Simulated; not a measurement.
Method: DFT PBE, scalar-relativistic, plane waves, PAW. All cells share a 420 eV cutoff and Γ-centred k meshes spaced about 0.3 Å⁻¹ or finer (0.25 for metals, 2π included). No spin polarisation.

A search over trial structures of LaHfO gave this relaxed cell.

```yaml
crystal:
  lattice:
    - [3.71960, 0.00000, 0.00000]
    - [0.00000, 3.71960, 0.00000]
    - [0.00000, 0.00000, 4.30025]
  atoms:
    - { symbol: La, position: [0.50000, 0.50000, 0.50000] }
    - { symbol: Hf, position: [0.00000, 0.00000, 0.00000] }
    - { symbol: O, position: [0.00000, 0.00000, 0.50000] }
```

Wave vectors count in units of this cell's reciprocal vectors.

Question: Does it survive phonon and random-displacement tests?

Answer: No. The phonons on a 2×2×2 q mesh of the computed 3-atom cell go imaginary, to 50i cm⁻¹ at q = (0.00, -0.50, -0.50). (Phonon run: 10×10×8 k mesh, Gaussian smearing of 0.10 eV.) With atoms moved at random and symmetry off, it falls by 11 meV/atom into Cmmm (No. 65). Conventional cell: a = 7.542 Å, b = 8.555 Å, c = 3.688 Å. Around La lie 4 O at 2.64 Å, 8 Hf at 3.35–3.46 Å and 5 La at 3.69–3.99 Å; around Hf lie 2 O at 2.15 Å, 1 Hf at 3.26 Å, 8 La at 3.35–3.46 Å and 2 Hf at 3.69 Å; around O lie 2 Hf at 2.15 Å and 4 La at 2.64 Å.

```
La Hf O
1.0
     3.77086   -4.27755    0.00000
     3.77086    4.27755    0.00000
     0.00000    0.00000    3.68838
La Hf O
2 2 2
Direct
  0.26668 0.73332 0.00000
  0.73332 0.26668 0.00000
  0.78417 0.78417 0.50000
  0.21583 0.21583 0.50000
  0.00000 0.50000 0.50000
  0.50000 0.00000 0.50000
```

These runs have no spin–orbit coupling, which can matter for Hf. An odd number of electrons in the primitive cell allows no gap without spin; a larger cell or a magnetic state could open one. The cell is a metal run without spin; a magnetic state may lie lower. Phonons of metals hang on the k mesh and the smearing.

Wall times, where recorded: PBE cell relaxation (2 runs, 3 to 6 atoms), 26 to 28 s each on 1 to 4 threads; PBE phonon run, 3.5 min on 3 threads. They ran on Intel Xeon 6975P-C (Granite Rapids). Launch command of the longest: `dft run input.yaml --threads 3 --pin off --max-ram 7680MiB --backend cpu --events-out ev --progress --plain --runs-dir out`. The times give a sense of scale, and aren't a controlled comparison. The hosts were shared with other jobs. The program was a development build.
